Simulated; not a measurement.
The elements of this relaxed trial crystal are hidden behind letters.

```
lattice vectors (Å)
   2.9874    0.0000    0.0000
  -1.4937    2.5871    0.0000
   0.0000    0.0000   11.6370
fractional positions
X 0.0000 0.0000 0.0000
Z 0.0000 0.0000 0.5000
Z 0.0000 0.0000 0.7481
Z 0.0000 0.0000 0.2519
Q 0.3333 0.6667 0.6232
Q 0.3333 0.6667 0.3768
Q 0.3333 0.6667 0.8661
Q 0.3333 0.6667 0.1339
```

Computed with DFT PBE, scalar-relativistic, plane waves, PAW. Cutoff 420 eV, Γ-centred 12×12×4 mesh (8-atom cell), Gaussian smearing of 0.10 eV, no spin polarisation.

| Item | Value |
| --- | --- |
| Space group | P-6m2 (No. 187) |
| Conventional cell | a = 2.987 Å, c = 11.637 Å |
| Volume per atom | 11.24 Å³ |
| Density | 12.74 g/cm³ |
| Formation energy | −1.17 eV/atom |
| Gap on the 12×12×4 mesh of the 8-atom cell | 0 eV (a metal) |

Energies are uncorrected and count from the elements' standard states at the same level.

Task: X is a d-block element of period 5, Z is a d-block element of period 6 and Q is a p-block element of period 2. Which elements are they?

Result: X = Zr, Z = Ta, Q = N, so the formula is ZrTa3N4. Density times volume gives a mean mass of 12.74 × 11.24/1.6605 = 86.2 u per atom, and this set has 86.3 u. Zr has 6 N at 2.32 Å, 2 Ta at 2.93 Å and 6 Zr at 2.99 Å; Ta on a site of symmetry -6m2 is surrounded by 6 N at 2.24 Å and 8 Ta at 2.89–2.99 Å; N on its first site has 6 Ta at 2.24–2.26 Å; 2 more sites not described. Other sets within the hints have nearly the same mass, so mass alone doesn't settle it; this one was computed.

Spin–orbit coupling, which can matter for Ta, is left out. A later test with randomly moved atoms came back to the same energy, though modes that don't fit the test's cell weren't probed.

Wall time of the runs with 8 atoms in the input, where recorded: PBE single point (2 runs), 18 s each; PBE cell relaxation (2 runs), 17 s to 2 min each. They ran on one thread of Intel Xeon Platinum 8259CL (Skylake/Cascade Lake). Launch command: `dft run input.yaml --threads 1 --pin off --max-ram 2560MiB --backend cpu --events-out ev --progress --plain --runs-dir out`. Each time covers all that its run computed. The hosts were shared, so the times are rough. The program was a development build.
